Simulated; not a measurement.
## GdSn3 (AuCu3-type structure)

Computed with an electronic-structure code (plane waves, PAW, 420 eV cutoff): PBE, scalar-relativistic, collinear spin, 8×8×4 k-mesh, Gaussian smearing of 0.05 eV; PAW files: the program's generated set soft_2.

```xyz
8
Lattice="4.7323 0.0000 0.0000 0.0000 4.7323 0.0000 0.0000 0.0000 9.4647" Properties=species:S:1:pos:R:3 pbc="T T T"
Gd    0.0000    0.0000    0.0000
Sn    0.0000    2.3662    2.3662
Sn    2.3662    2.3662    0.0000
Sn    2.3662    0.0000    2.3662
Gd    0.0000    0.0000    4.7323
Sn    0.0000    2.3662    7.0985
Sn    2.3662    2.3662    4.7323
Sn    2.3662    0.0000    7.0985
```

The compound is reported in the structure type of the start.

Magnetic state: antiferromagnetic, site spin moments Gd 6.93, -6.93 μB.

The cell is relaxed to zero pressure at this level.

Path: Γ–X–M–Γ–R–X | R–M, with Γ = (0.000, 0.000, 0.000), X = (0.000, 0.500, 0.000), M = (0.500, 0.500, 0.000), R = (0.500, 0.500, 1.000) in reciprocal vectors of the calculation's cell.

The run's cell is 2 times the crystal's primitive cell, to hold the magnetic order, so the bands are folded: in its zone M = R, which the primitive cell's zone keeps apart.

Question: Is it a metal or an insulator, and if it has a gap, where are the band edges on this path?

Answer: A metal: bands cross the Fermi level.

Levels between -6 and 6 eV from the Fermi level at the path's named points (both spins alike):
```tsv
point	below E_F (eV)	above E_F (eV)
Γ	-5.26 -5.25 -4.86 -4.60 -4.60 -4.60 -4.57 -4.57 -4.57 -4.27 -2.85 -2.85 -2.85 -2.66 -2.66 -1.92 -0.30 -0.30	0.03 0.38 0.41 0.42 0.42 0.53 0.70 0.70 0.92 1.32 1.50 1.53 1.53 2.01 2.03 2.14 2.14 2.14 2.14 2.76 2.76 2.88 4.79 4.79 4.79
X	-4.85 -4.60 -4.59 -4.58 -4.58 -4.57 -4.56 -4.56 -4.26 -2.65 -2.65 -1.92 -1.47 -1.45 -0.78 -0.34 -0.29 -0.17	0.03 0.20 0.39 0.41 0.53 0.54 0.70 0.71 0.85 1.06 1.08 1.75 1.95 2.05 2.63 2.70 2.89 3.52 5.51 5.51 6.00
M and R	-4.95 -4.61 -4.59 -4.59 -4.58 -4.56 -4.56 -4.56 -4.46 -3.35 -3.34 -3.34 -1.46 -1.46 -0.78 -0.15	0.19 0.19 0.48 0.50 0.50 0.54 0.72 0.94 1.03 1.03 1.87 1.99 3.00 3.05 3.16 3.65 3.65 4.02 5.50 5.51 5.85 5.86 5.86 5.91 5.92
```

Without a U the 4f levels of Gd lie too near the Fermi level, so their share of the states there, and what hangs on it, is overstated. These numbers lack spin–orbit coupling. The run wasn't fully tested for a lower electronic state. Site moments are of spin, integrated over atomic spheres.

The run behind this (8 atoms in its input, 2 SCF iterations) took 4.7 min of wall time on 2 threads of Arm Neoverse V2, with a peak memory of 2 GiB. Launch command: `dft run input.yaml --threads 2 --pin off --max-ram 2662MiB --backend cpu --events-out ev --progress --plain --runs-dir out`. The host was shared with other jobs. The program was a development build.
